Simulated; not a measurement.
SiGeO4: rattling a relaxed structure

The cell was found from a structure generator's guess, not taken from experiment.

These are results of DFT PBE, scalar-relativistic, plane waves, PAW, not measurements. Settings: cutoff 420 eV, Γ-centred mesh 6×6×8 on the computed 6-atom cell, Gaussian smearing of 0.02 eV; no spin polarisation.

The cell below (6 atoms, space group Cmmm (No. 65)) is relaxed within its symmetry.

```cif
data_structure
_symmetry_space_group_name_H-M 'P 1'
_symmetry_Int_Tables_number 1
_cell_length_a 4.3599
_cell_length_b 4.3599
_cell_length_c 2.7985
_cell_angle_alpha 90.000
_cell_angle_beta 90.000
_cell_angle_gamma 90.691
_cell_volume 53.19
loop_
_atom_site_label
_atom_site_type_symbol
_atom_site_fract_x
_atom_site_fract_y
_atom_site_fract_z
_atom_site_occupancy
Si1 Si 0.50000 0.50000 0.50000 1
Ge1 Ge 0.00000 0.00000 0.00000 1
O1 O 0.68467 0.31533 0.00000 1
O2 O 0.20276 0.20276 0.50000 1
O3 O 0.31533 0.68467 0.00000 1
O4 O 0.79724 0.79724 0.50000 1
```

For the test a repeat of it with 12 atoms (edges 4.36, 4.36, 5.60 Å) was strained at random (σ = 1.5 % a component), the atoms were moved at random (σ = 0.15 Å), and all was relaxed again on a coarse 4×4×4 mesh (in the run’s order of axes) with 0.10 eV smearing, with no symmetry imposed.

Question: Is the structure stable against such a distortion?

Answer: It returns, within 1 meV/atom of the unmoved cell on that mesh and with the same symmetry when read at 0.1 Å. So it is stable against the distortions that fit this cell and that this random move excites. Modes that don't fit the cell aren't tested. Another cell of SiGeO4 relaxed alike, in C222_1, lies 109 meV/atom lower, so this cell isn't the stable form at this level.

Wall times, where recorded: PBE single point (12 atoms), 5.8 s; PBE cell relaxation (3 runs, 6 to 12 atoms), 43 s to 4.7 min each. They ran on one thread of Intel Xeon at 2.7 GHz. Launch command: `dft run input.yaml --threads 1 --pin off --max-ram 2560MiB --backend cpu --events-out ev --progress --plain --runs-dir out`. Each time covers all that its run computed. The hosts were shared, and the program was a development build.
